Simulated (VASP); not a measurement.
## AlMo2Ru (an interface model): single point with PBEsol

The system is AlMo2Ru (an interface model).

```
Ru Al Mo
1.0
     2.97620    0.00000    0.00000
     0.00000    4.20898    0.00000
     0.00000    0.00000   28.33339
Ru Al Mo
4 4 8
Direct
  0.00000 0.00000 0.21176
  0.00000 0.50000 0.28681
  0.00000 0.00000 0.35850
  0.00000 0.50000 0.44228
  0.50000 0.50000 0.21176
  0.50000 0.00000 0.28447
  0.50000 0.50000 0.36134
  0.50000 0.00000 0.42773
  0.50000 0.00000 0.52147
  0.00000 0.50000 0.52848
  0.00000 0.00000 0.60667
  0.50000 0.50000 0.60732
  0.50000 0.00000 0.68881
  0.00000 0.50000 0.68802
  0.00000 0.00000 0.76781
  0.50000 0.50000 0.76770
```

The cell was built by a generator and needn't be a form met in nature.

| Item | Value |
| --- | --- |
| Program | VASP 6.6.1 |
| Task | single point |
| Functional | PBEsol |
| Potentials or basis | VASP PAW PBE potentials, release 64 (Ru_pv, Al, Mo_sv) |
| Cutoff | 520 eV |
| k mesh | 8 × 5 × 1 |
| Occupations | methfessel-paxton, width 0.1 eV |
| Spin | no spin polarisation |

```json
{
 "Largest force": "0.101 eV/Å",
 "Band gap on the k mesh": "none (metal or under the smearing width)",
 "Work function of the upper face": "4.91 eV",
 "Work function of the lower face": "4.83 eV"
}
```

Forces on the atoms (eV/Å):
```
Ru   0.000  0.000 -0.101
Ru   0.000  0.000 -0.006
Ru   0.000  0.000 -0.013
Ru   0.000  0.000 -0.037
Al   0.000  0.000  0.094
Al   0.000  0.000  0.005
Al   0.000  0.000 -0.001
Al   0.000  0.000  0.006
Mo   0.000  0.000 -0.011
Mo   0.000  0.000  0.003
Mo   0.000  0.000 -0.007
Mo   0.000  0.000  0.015
Mo   0.000  0.000 -0.009
Mo   0.000  0.000  0.013
Mo   0.000  0.000  0.027
Mo   0.000  0.000  0.022
```

Levels at points of the mesh, in eV from the Fermi level:
| k point | band 87 | band 88 | band 89 | band 90 | band 91 | band 92 |
| --- | --- | --- | --- | --- | --- | --- |
| (0.00, 0.00, 0.00) | -0.24 | -0.11 | 0.03 | 0.07 | 0.17 | 0.42 |
| (0.50, 0.00, 0.00) | -0.64 | -0.49 | -0.19 | 0.05 | 0.13 | 0.14 |

Wall time 39 min on 1 thread of Intel(R) Xeon(R) Platinum 8488C (Sapphire Rapids) (shared host), peak memory 0.63 GiB.

Caveat: the PAW data sets were made with another functional, which shifts forces and pressure a little.
